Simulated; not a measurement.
Geometry optimisation, DFT PBE, scalar-relativistic, plane waves, PAW.

input.yaml

```yaml
accuracy: low
crystal:
  lattice:
    - [7.891312, 0.0, 0.0]
    - [3.945656, 6.834076, 0.0]
    - [0.0, 0.0, 18.443229]
  atoms:
    - { symbol: Ca, position: [0.1666667, 0.1666667, 0.0542204] }
    - { symbol: Ca, position: [0.6666667, 0.1666667, 0.0542204] }
    - { symbol: Ca, position: [0.1666667, 0.6666667, 0.0542204] }
    - { symbol: Ca, position: [0.6666667, 0.6666667, 0.0542204] }
    - { symbol: Ca, position: [-0.1666667, 0.3333333, 0.2288978] }
    - { symbol: Ca, position: [0.3333333, 0.3333333, 0.2288978] }
    - { symbol: Ca, position: [-0.1666667, 0.8333333, 0.2288978] }
    - { symbol: Ca, position: [0.3333333, 0.8333333, 0.2288978] }
    - { symbol: Ca, position: [0.0, 0.0, 0.4035752] }
    - { symbol: Ca, position: [0.5, 0.0, 0.4035752] }
    - { symbol: Ca, position: [0.0, 0.5, 0.4035752] }
    - { symbol: Ca, position: [0.5, 0.5, 0.4035752] }
    - { symbol: C, position: [-0.0113052, 0.5159786, 0.5429217] }
    - { symbol: H, position: [-0.1185297, 0.4929758, 0.5727429] }
    - { symbol: O, position: [0.0733457, 0.5341386, 0.5944311] }
basis:
  ecutwfc: 420.0
kpoints:
  mp_grid: { grid: [2, 2, 1] }
hamiltonian:
  xc: pbe
scf:
  occupations: { method: fermi_dirac, width: 0.15 }
  lower_state_search: "off"
relax:
  f_tol: 0.08
  max_steps: 25
  adjacent_minimum: "off"
  constraints: [{ sites: [0, 1, 2, 3] }]
output:
  write_density: true
  write_potential: true
  elf: true
  volumetric_format: npy
```

Command:

```bash
$ dft run input.yaml --threads 2 --pin off --max-ram 5120MiB --backend cpu --events-out ev --progress --plain --runs-dir out
```

**Question.** Where does it end, and by what steps?

**Answer.** It converged. The threshold is loose, so the end isn't yet a minimum. Limits of this set-up: coarse k mesh, thin slab, slab without dipole correction, odd electron count without spin, low accuracy level. After 24 steps the energy has fallen by 2.583 eV; O15 moved furthest, 3.48 Å. Joined: Ca9–C13 (4.64 → 2.46 Å), Ca9–O15 (4.91 → 2.22 Å), Ca12–C13 (4.69 → 2.43 Å), Ca12–O15 (4.78 → 2.21 Å).

```json
{"step": "0", "energy less start (eV)": "0.0000", "largest force component (eV/Å)": "2.747", "accepted": "yes"}
{"step": "1", "energy less start (eV)": "-0.3457", "largest force component (eV/Å)": "0.962", "accepted": "yes"}
{"step": "2", "energy less start (eV)": "-0.4508", "largest force component (eV/Å)": "0.388", "accepted": "yes"}
{"step": "3", "energy less start (eV)": "-0.5457", "largest force component (eV/Å)": "0.523", "accepted": "yes"}
{"step": "4", "energy less start (eV)": "-0.6586", "largest force component (eV/Å)": "0.587", "accepted": "yes"}
{"step": "5", "energy less start (eV)": "-0.7771", "largest force component (eV/Å)": "0.478", "accepted": "yes"}
{"step": "6", "energy less start (eV)": "-0.8473", "largest force component (eV/Å)": "0.388", "accepted": "yes"}
{"step": "7", "energy less start (eV)": "-0.9009", "largest force component (eV/Å)": "0.200", "accepted": "yes"}
{"step": "8", "energy less start (eV)": "-0.9488", "largest force component (eV/Å)": "0.175", "accepted": "yes"}
{"step": "9", "energy less start (eV)": "-1.0177", "largest force component (eV/Å)": "0.253", "accepted": "yes"}
{"step": "10", "energy less start (eV)": "-1.1004", "largest force component (eV/Å)": "0.312", "accepted": "yes"}
{"step": "11", "energy less start (eV)": "-1.1983", "largest force component (eV/Å)": "0.347", "accepted": "yes"}
{"step": "12", "energy less start (eV)": "-1.3106", "largest force component (eV/Å)": "0.359", "accepted": "yes"}
{"step": "13", "energy less start (eV)": "-1.4446", "largest force component (eV/Å)": "0.396", "accepted": "yes"}
{"step": "14", "energy less start (eV)": "-1.6275", "largest force component (eV/Å)": "0.820", "accepted": "yes"}
{"step": "15", "energy less start (eV)": "-1.8123", "largest force component (eV/Å)": "0.554", "accepted": "yes"}
{"step": "16", "energy less start (eV)": "-1.9321", "largest force component (eV/Å)": "0.670", "accepted": "yes"}
{"step": "17", "energy less start (eV)": "-2.0823", "largest force component (eV/Å)": "0.270", "accepted": "yes"}
{"step": "18", "energy less start (eV)": "-2.2521", "largest force component (eV/Å)": "0.414", "accepted": "yes"}
{"step": "19", "energy less start (eV)": "-2.4030", "largest force component (eV/Å)": "0.526", "accepted": "yes"}
{"step": "20", "energy less start (eV)": "-2.4871", "largest force component (eV/Å)": "0.222", "accepted": "yes"}
{"step": "21", "energy less start (eV)": "-2.5322", "largest force component (eV/Å)": "0.191", "accepted": "yes"}
{"step": "22", "energy less start (eV)": "-2.5570", "largest force component (eV/Å)": "0.568", "accepted": "yes"}
{"step": "23", "energy less start (eV)": "-2.5759", "largest force component (eV/Å)": "0.229", "accepted": "yes"}
{"step": "24", "energy less start (eV)": "-2.5827", "largest force component (eV/Å)": "0.077", "accepted": "yes"}
```

```xyz
15
Lattice="7.8913 0.0000 0.0000 3.9457 6.8341 0.0000 0.0000 0.0000 18.4432" Properties=species:S:1:pos:R:3
Ca 1.973 1.139 1.000
Ca 5.918 1.139 1.000
Ca 3.946 4.556 1.000
Ca 7.891 4.556 1.000
Ca -0.050 2.277 4.231
Ca 3.913 2.283 4.088
Ca 1.948 5.695 4.111
Ca 5.920 5.717 4.086
Ca -0.057 -0.164 7.413
Ca 3.935 0.013 7.194
Ca 1.953 3.457 7.300
Ca 5.710 3.529 7.417
C 3.686 4.433 8.422
H 3.131 4.166 9.374
O 4.862 5.133 8.681
```

Time of the run: 82 s on 2 threads of AMD EPYC 9R05 (Zen 5), with other jobs on the host, peak memory 1.4 GiB.
